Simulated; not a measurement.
# What a trial cell of Li3C relaxes into

All numbers below come from DFT PBE, scalar-relativistic, plane waves, PAW. Cutoff 420 eV, Γ-centred k mesh, Gaussian smearing, no spin polarisation in the final step.

Li3C was placed on the anti-BiF3 (D0_3) structure type (Fm-3m, No. 225), with C in place of Bi, Li in place of F, at a guessed volume.

```yaml
crystal:
  lattice:
    - [0.00000, 2.92753, 2.92753]
    - [2.92753, 0.00000, 2.92753]
    - [2.92753, 2.92753, 0.00000]
  atoms:
    - { symbol: Li, position: [0.50000, 0.50000, 0.50000] }
    - { symbol: Li, position: [0.25000, 0.25000, 0.25000] }
    - { symbol: Li, position: [0.75000, 0.75000, 0.75000] }
    - { symbol: C, position: [0.00000, 0.00000, 0.00000] }
```

Steps on the 6×6×6 mesh (4 atoms). 4 of 4 steps are shown, and the free energy counts from the last. Trial steps that were taken back and renewals of the plane-wave basis can be among the rows.

| step | ΔF (meV/atom) | V (Å³/atom) | P (GPa) |
| --- | --- | --- | --- |
| 1 | 125.5 | 12.55 | -9.28 |
| 2 | 36.5 | 10.80 | -6.39 |
| 3 | -0.8 | 9.22 | -0.06 |
| 4 | 0.0 | 9.22 | -0.19 |

A final relaxation ran on a 16×16×16 mesh. The relaxed crystal, Fm-3m (No. 225):

Space group Fm-3m (No. 225). a = 5.281 Å, b = 5.281 Å, c = 5.281 Å, α = 90.00°, β = 90.00°, γ = 90.00°
```json
{"atom": "Li", "site": "4b", "symmetry": "m-3m", "x": "0.5000", "y": "0.0000", "z": "0.0000"}
{"atom": "Li", "site": "8c", "symmetry": "-43m", "x": "0.2500", "y": "0.7500", "z": "0.7500"}
{"atom": "C", "site": "4a", "symmetry": "m-3m", "x": "0.0000", "y": "0.0000", "z": "0.0000"}
```

```yaml
Volume_per_atom: 9.20 Å³
Density: 1.48 g/cm³
Energy_over_the_elements: 0.46 eV/atom
Gap_on_the_16×16×16_mesh: 0 eV (a metal)
```

Formation energies are uncorrected and refer to the elements' standard structures at the same level.

The final run used a 16×16×16 mesh on its 4-atom cell and 0.10 eV smearing. For metals, differences of a few meV/atom aren't resolved.

A later test with randomly moved atoms came back to it.

Cost: 5 runs of about 3.4 core-minutes in all, on Arm Neoverse V2 (shared hosts).